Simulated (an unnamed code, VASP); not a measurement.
**Two plane-wave programs on Co**

The input INCAR:

```
SYSTEM = Co
PREC = Accurate
ENCUT = 520
EDIFF = 1E-6
ISMEAR = -1
SIGMA = 0.1
LREAL = .FALSE.
LASPH = .TRUE.
NELM = 80
ALGO = Normal
ISIF = 2
LWAVE = .FALSE.
LCHARG = .FALSE.
GGA = PE
NBANDS = 16
```

KPOINTS

```
regular mesh
0
G
  24 24 13
  0 0 0
```

Contents of POSCAR:

```
Co
1.0
    2.4907448865      0.0000000000      0.0000000000
   -1.2453724432      2.1570483460      0.0000000000
    0.0000000000      0.0000000000      4.0128108288
Co
2
Direct
    0.3333333333      0.6666666667      0.2500000000
    0.6666666667      0.3333333333      0.7500000000
```

Input for the unnamed code:

```yaml
crystal:
  lattice:
    - [2.4907448865, 0.0, 0.0]
    - [-1.2453724432, 2.157048346, 0.0]
    - [0.0, 0.0, 4.0128108288]
  atoms:
    - { symbol: Co, position: [0.3333333333, 0.6666666667, 0.25] }
    - { symbol: Co, position: [0.6666666667, 0.3333333333, 0.75] }
hamiltonian:
  xc: pbe
  pseudopotentials:
    kind: paw
    paw:
      Co: "pseudopotentials/Co.paw"
basis:
  ecutwfc: 420
  fft_grid_basis: typed
kpoints:
  mp_grid: { grid: [24, 24, 13], shift: [0, 0, 0] }
magnetization:
  spin_polarized: false
scf:
  occupations: { method: fermi_dirac, width: 0.1 }
output:
  stress: true
```

Alike in both runs: task single point; functional PBE; k mesh 24 × 24 × 13; occupations fermi-dirac, width 0.1 eV; no spin polarisation.

|  | VASP | unnamed code |
| --- | --- | --- |
| version | VASP 6.6.1 | unnamed code |
| potentials or method | VASP PAW PBE potentials, release 64 (Co) | plane waves (420 eV) with PAW, scalar-relativistic |
| plane-wave cutoff (eV) | 520 | 420 |
| valence electrons in the cell | 18 | 34 |

VASP gave:

```
pressure (GPa)                                  : -9.4
largest component of the traceless stress (GPa) : 0.20
```

**Question.** What did the unnamed code give for the same quantities?

**Answer.** Pressure (GPa): -9.0; largest component of the traceless stress (GPa): 0.14.

The functional is the same, so the differences come from potentials, cutoffs and numerics. The two sets of potentials don't hold the same shells in valence.

Caveats: the run has no spin polarisation. Spin polarisation is off, so any magnetic state and its effect on volume and gap are missing.
